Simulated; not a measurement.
The calculation used DFT PBE, scalar-relativistic, plane waves, PAW. All cells share a 420 eV cutoff and Γ-centred k meshes spaced at most about 0.3 Å⁻¹ (about 0.25 or finer for metals, 2π included). No spin polarisation in the final relaxations.

All energies are static (0 K, no zero-point motion).

Two forms of In2SiS were relaxed alike.

A.

```
In Si S
1.0
     3.73660    0.00000    0.00000
    -1.86830    3.23599    0.00000
     0.00000    0.00000    7.50002
In Si S
2 1 1
Cartesian
  1.8683 1.0787 5.6079
  1.8683 1.0787 1.8922
  0.0000 0.0000 0.0000
  0.0000 0.0000 3.7500
```

B.

```
In Si S
1.0
     4.75135    0.00000    0.00000
    -2.37568    4.11479    0.00000
     0.00000    0.00000    5.57431
In Si S
2 1 1
Direct
  0.33333 0.66667 0.00000
  0.00000 0.00000 0.00000
  0.00000 0.00000 0.50000
  0.66667 0.33333 0.50000
```

Question: Which is lower in energy, and by how much?

Answer: A is lower, by 0.36 eV/atom. A has space group P-6m2 (No. 187), 22.7 Å³/atom and no gap on its mesh; B has space group P-6m2 (No. 187), 27.2 Å³/atom and no gap. Counting S or Si atoms around In (for each partner element, those within 1.25 times its shortest distance or 1.15 times the sum of covalent radii, where it is the nearest in units of that sum or under 1.3; the shortest distance is added where it is long for a bond; a slash parts the counts of unlike sites), A has In 6 and B has In 2/6 from 3.9 Å. The denser one is the lower, and pressure would at first widen the difference. Even the lower one lies +0.09 eV/atom against the reference forms of the elements (uncorrected), so neither is stable at this level. In A, In is surrounded by 3 S at 2.85 Å and 3 Si at 2.87 Å; around Si lie 6 In at 2.87 Å; S is surrounded by 6 In at 2.85 Å. In B, In on its first site is surrounded by 3 In at 2.74 Å; Si is surrounded by 3 S at 2.74 Å and 2 In at 2.79 Å; S has 3 Si at 2.74 Å; 1 more site not described. Both come from invented guesses. A third cell relaxed alike, in P4/mmm, lies 131 meV/atom below the lower of the two.

A magnetic state wasn't ruled out in cells without spin, among them P-6m2 at 27.2 Å³/atom. Cells relaxed within their symmetry can be saddle points.

Time and hardware: 3 of the runs behind this (PBE cell relaxation; inputs of 4 atoms) took 41 s to 1.7 min of wall time each, on one thread of Arm Neoverse V2. Launch command: `dft run input.yaml --threads 1 --pin off --max-ram 2560MiB --backend cpu --events-out ev --progress --plain --runs-dir out`. The hosts were shared, so the times are rough. The program was a development build.
